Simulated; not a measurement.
The calculation used DFT PBE, scalar-relativistic, plane waves, PAW. All cells share a 420 eV cutoff and Γ-centred k meshes spaced at most about 0.3 Å⁻¹ (about 0.25 or finer for metals, 2π included). No spin polarisation.

Temperature and zero-point effects are left out.

Compare these two cells of GaIr₅, each relaxed at this level.

A.

Space group Cmmm (No. 65). a = 3.885 Å, b = 11.707 Å, c = 3.840 Å, α = 90.00°, β = 90.00°, γ = 90.00°
```json
{"atom": "Ga", "site": "2a", "symmetry": "mmm", "x": "0.0000", "y": "0.0000", "z": "0.0000"}
{"atom": "Ir", "site": "4i", "symmetry": "m2m", "x": "0.0000", "y": "0.3287", "z": "0.0000"}
{"atom": "Ir", "site": "4j", "symmetry": "m2m", "x": "0.5000", "y": "0.3334", "z": "0.5000"}
{"atom": "Ir", "site": "2c", "symmetry": "mmm", "x": "0.5000", "y": "0.0000", "z": "0.5000"}
```

B.

Space group P-3m1 (No. 164). a = 2.766 Å, b = 2.766 Å, c = 13.112 Å, α = 90.00°, β = 90.00°, γ = 120.00°
```tsv
atom	site	symmetry	x	y	z
Ga	1a	-3m.	0.0000	0.0000	0.0000
Ir	2d	3m.	0.3333	0.6667	0.1602
Ir	2d	3m.	0.6667	0.3333	0.3315
Ir	1b	-3m.	0.0000	0.0000	0.5000
```

**Question.** Which arrangement of the elements on these sites is preferred, and by what margin?

**Answer.** B is lower, by 11 meV/atom. The two share one framework of sites and differ in which element sits where. A has Ga and Ir ordered on fcc sites, space group Cmmm (No. 65), 14.6 Å³/atom and no gap on its mesh; B has Ga and Ir ordered on fcc sites, space group P-3m1 (No. 164), 14.5 Å³/atom and no gap. Counting all near atoms (those within 1.25 times the shortest distance at each site), A and B both have Ga 12, Ir 12. Both come from invented guesses.

For metals, differences of a few meV/atom aren't resolved. These runs have no spin–orbit coupling, which can matter for Ir. Cells relaxed within their symmetry can be saddle points.
